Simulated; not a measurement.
# ZnCdS2: from a guess to a relaxed structure

Computed with DFT PBE, scalar-relativistic, plane waves, PAW. Cutoff 420 eV, Gaussian smearing, Γ-centred meshes. Cell and atoms relax first on a coarse mesh, the cell is then made exact in the group found at 0.06 to 0.08 Å, and last on a converged mesh; the steps can't lower the symmetry of their start. No spin polarisation.

The guess for ZnCdS2 was proposed by analogy with related compounds (I-42d, No. 122). Its size is a guess.

```yaml
crystal:
  lattice:
    - [-2.81000, 2.81000, 5.62000]
    - [2.81000, -2.81000, 5.62000]
    - [2.81000, 2.81000, -5.62000]
  atoms:
    - { symbol: Zn, position: [0.00000, 0.00000, 0.00000] }
    - { symbol: Zn, position: [0.75000, 0.25000, 0.50000] }
    - { symbol: Cd, position: [0.50000, 0.50000, 0.00000] }
    - { symbol: Cd, position: [0.25000, 0.75000, 0.50000] }
    - { symbol: S, position: [0.09500, 0.12500, 0.47000] }
    - { symbol: S, position: [0.65500, 0.62500, 0.53000] }
    - { symbol: S, position: [0.87500, 0.34500, 0.97000] }
    - { symbol: S, position: [0.37500, 0.90500, 0.03000] }
```

The zero of energy is the elements' standard structures at the same level; no fitted shifts are applied.

Problem. What does it relax into?

Solution. The symmetry stays I-42d (No. 122). The end has the chalcopyrite type. The volume per atom grows by 3.1 %, from 22.2 to 22.9 Å³. The shortest distance goes from 2.34 Å (Zn–S) to 2.37 Å (Zn–S). Conventional cell: a = 5.706 Å, c = 11.245 Å. Around Zn lie 4 S at 2.37 Å; around Cd lie 4 S at 2.56 Å; S has 2 Zn at 2.37 Å and 2 Cd at 2.56 Å.

```cif
data_structure
_symmetry_space_group_name_H-M 'I-42d'
_symmetry_Int_Tables_number 122
_cell_length_a 5.7055
_cell_length_b 5.7055
_cell_length_c 11.2452
_cell_angle_alpha 90.000
_cell_angle_beta 90.000
_cell_angle_gamma 90.000
_cell_volume 366.07
loop_
_atom_site_label
_atom_site_type_symbol
_atom_site_symmetry_multiplicity
_atom_site_Wyckoff_symbol
_atom_site_fract_x
_atom_site_fract_y
_atom_site_fract_z
_atom_site_occupancy
Zn1 Zn 4 a 0.00000 0.00000 0.00000 1
Cd1 Cd 4 b 0.50000 0.50000 0.00000 1
S1 S 8 d 0.75000 0.72062 0.37500 1
```

Problem. Give its energy and gap.

Solution.

| Quantity | Value |
| --- | --- |
| Formation energy | −0.733 eV/atom |
| Gap on the 8×8×8 mesh of the 8-atom cell | 1.42 eV |

It lies below the elements, which doesn't yet make it stable against other compounds or structures.

The last run used Gaussian smearing of 0.02 eV. Kohn–Sham gaps at this level usually fall short of measured ones. The reference form of S is held partly by dispersion forces, which this level lacks. Symmetry constrained the relaxation, so the result can be a saddle point.

Of two of the runs behind this (PBE cell relaxation; inputs of 8 atoms), the shorter needed 52 s of wall time and the longer 5.8 min, on one thread of AMD EPYC 7571. Launch command: `dft run input.yaml --threads 1 --pin off --max-ram 2560MiB --backend cpu --events-out ev --progress --plain --runs-dir out`. The hosts were shared, and the program was a development build.
